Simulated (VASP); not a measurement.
# ZnSe: GW band gap, scheme by scheme

ZnSe, F-43m (no. 216), 2 atoms in the cell. PBE, GW; PAW potentials Se_GW, Zn_GW (PBE set).

| GW scheme | Iterations | Frequency points | Quasiparticle gap on the mesh (eV) | Gap of the starting point on the mesh (eV) | Quasiparticle gap at the zone centre (eV) | Starting gap at the zone centre (eV) | Correction of the gap between the band edges on the mesh (eV) |
|---|---|---|---|---|---|---|---|
| evGW0 low-scaling | 4 | 12 | 2.58 | 1.27 | 2.58 | 1.27 | 1.31 |
| evGW0 | 4 | 96 | 2.61 | 1.27 | 2.61 | 1.27 | 1.34 |
| QSGW0 | 4 | 96 | 2.65 | 1.27 | 2.65 | 1.27 | 1.39 |
| COHSEX | 6 | 1 | 3.72 | 1.27 | 3.72 | 1.27 | 2.46 |

Limits: the gaps are those between levels on the mesh, so a band edge that lies off it isn't seen; row 4: static COHSEX leaves out the dynamics of the screening and gives gaps that are too wide.

## Input of the first row

INCAR.step1:
```
ALGO = Normal
EDIFF = 1E-8
ENCUT = 400
GGA = PE
ISMEAR = 0
KPAR = 4
LASPH = T
LCHARG = F
LREAL = F
LWAVE = T
NELM = 150
PREC = Accurate
SIGMA = 0.05
```

INCAR.step2, as INCAR.step1 but for:
```
- ALGO = Normal
- NELM = 150
+ ALGO = Exact
+ ISTART = 1
+ LOPTICS = T
+ NBANDS = 220
+ NELM = 1
```

INCAR.step3:
```
ALGO = EVGW0R
ENCUT = 400
ENCUTGW = 160
GGA = PE
ISMEAR = 0
ISTART = 1
LASPH = T
LCHARG = F
LFOCKSTD = T
LREAL = F
LWAVE = F
MAXMEM = 1800
NBANDS = 220
NBANDSGW = 19
NELMGW = 4
NOMEGA = 12
PREC = Accurate
PRECFOCK = Fast
SIGMA = 0.05
```

KPOINTS:
```
k-points
0
Gamma
  4 4 4
```

POSCAR:
```
ZnSe
1.0
    0.0000000000      2.8338000000      2.8338000000
    2.8338000000      0.0000000000      2.8338000000
    2.8338000000      2.8338000000      0.0000000000
Se Zn
1 1
Direct
    0.7500000000      0.7500000000      0.7500000000
    0.0000000000      0.0000000000      0.0000000000
```

Commands (each step's output is kept before the next begins):
```
cat potpaw_PBE.64/Se_GW/POTCAR potpaw_PBE.64/Zn_GW/POTCAR > POTCAR
cp INCAR.step1 INCAR
mpirun -np 4 vasp_std > vasp.out
cp INCAR.step2 INCAR
mpirun -np 4 vasp_std > vasp.out
cp INCAR.step3 INCAR
mpirun -np 4 vasp_std > vasp.out
```

Changes of the last row against the first:
```
(step 3)
- ALGO = EVGW0R
- NOMEGA = 12
- NELMGW = 4
- MAXMEM = 1800
- LFOCKSTD = True
+ ALGO = QPGW
+ NOMEGA = 1
+ NELMGW = 6
+ LOPTICS = True
+ LPEAD = True
+ KPAR = 4
```

VASP 6.6.1 took 1249 s on 4 cores (Intel Xeon 6975P-C (Granite Rapids)), a shared host.
